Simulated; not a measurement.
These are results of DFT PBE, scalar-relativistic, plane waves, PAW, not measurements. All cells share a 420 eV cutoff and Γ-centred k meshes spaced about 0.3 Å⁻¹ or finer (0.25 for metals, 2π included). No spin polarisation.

Structures of BeTe4, relaxed with PBE:

A.

```cif
data_structure
_symmetry_space_group_name_H-M 'R3m:H'
_symmetry_Int_Tables_number 160
_cell_length_a 4.1492
_cell_length_b 4.1492
_cell_length_c 30.7768
_cell_angle_alpha 90.000
_cell_angle_beta 90.000
_cell_angle_gamma 120.000
_cell_volume 458.87
loop_
_atom_site_label
_atom_site_type_symbol
_atom_site_symmetry_multiplicity
_atom_site_Wyckoff_symbol
_atom_site_fract_x
_atom_site_fract_y
_atom_site_fract_z
_atom_site_occupancy
Be1 Be 3 a 0.66667 0.33333 0.25373 1
Te1 Te 3 a 0.00000 0.00000 0.00468 1
Te2 Te 3 a 0.00000 0.00000 0.23356 1
Te3 Te 3 a 0.66667 0.33333 0.06624 1
Te4 Te 3 a 0.33333 0.66667 0.12632 1
```

B.

```cif
data_structure
_symmetry_space_group_name_H-M 'R3:H'
_symmetry_Int_Tables_number 146
_cell_length_a 7.0418
_cell_length_b 7.0418
_cell_length_c 14.8579
_cell_angle_alpha 90.000
_cell_angle_beta 90.000
_cell_angle_gamma 120.000
_cell_volume 638.06
loop_
_atom_site_label
_atom_site_type_symbol
_atom_site_symmetry_multiplicity
_atom_site_Wyckoff_symbol
_atom_site_fract_x
_atom_site_fract_y
_atom_site_fract_z
_atom_site_occupancy
Be1 Be 3 a 0.33333 0.66667 0.77569 1
Te1 Te 9 b 0.65896 0.97149 0.08353 1
Te2 Te 3 a 0.33333 0.66667 0.49858 1
```

C.

```cif
data_structure
_symmetry_space_group_name_H-M 'C2'
_symmetry_Int_Tables_number 5
_cell_length_a 6.6710
_cell_length_b 5.1557
_cell_length_c 9.0392
_cell_angle_alpha 90.000
_cell_angle_beta 104.448
_cell_angle_gamma 90.000
_cell_volume 301.06
loop_
_atom_site_label
_atom_site_type_symbol
_atom_site_symmetry_multiplicity
_atom_site_Wyckoff_symbol
_atom_site_fract_x
_atom_site_fract_y
_atom_site_fract_z
_atom_site_occupancy
Be1 Be 2 a 0.00000 0.02676 0.00000 1
Te1 Te 4 c 0.73286 0.72092 0.85150 1
Te2 Te 4 c 0.18819 0.60770 0.60339 1
```

With PBE the energies per atom relative to A are: B +133 meV, C +67 meV.

Problem. What do the differences become with r2SCAN (500 eV) at these PBE geometries?

Solution. The order stays A < C < B.

```tsv
cell	group	coarse PBE screen (meV/atom, to 10)	PBE, fine mesh (meV/atom)	r2SCAN at the PBE cell (meV/atom)	r2SCAN pressure (GPa)	gap PBE (eV)	gap r2SCAN (eV)
A	R3m	0	0	0	-0.5	0.36	0.46
B	R3	130	133	126	-0.5	0.58	0.77
C	C2	60	67	59	-0.4	0.00	0.08
```

Energies count from A, gaps are read on the mesh, and pressure is positive in compression.

No dispersion correction is applied, so the spacing and binding between layers, chains or molecules are poorly described (R3m, R3), and this can change margins and order among such cells. These runs have no spin–orbit coupling, which can matter for Te. Kohn–Sham gaps at this level usually fall short of measured ones. The missing spin–orbit coupling can work the other way here. The zero gap of C2 may come from the functional, which often closes small gaps, or the cell may be a true semimetal. Small gaps are read on the mesh alone, and bands can cross between its points. With atoms moved at random, A came back. B and C had no clear such test and can be saddle points.

Wall-clock times with 5 atoms in the input, where recorded: r2SCAN single point (3 runs), 45 s to 2.5 min each; PBE cell relaxation (3 runs), 63 s to 13 min each. They ran on one thread of Intel Xeon at 2.7 GHz. Launch command: `dft run input.yaml --threads 1 --pin off --max-ram 2560MiB --backend cpu --events-out ev --progress --plain --runs-dir out`. This isn't a like-for-like benchmark. The hosts were shared with other jobs. The program was a development build.
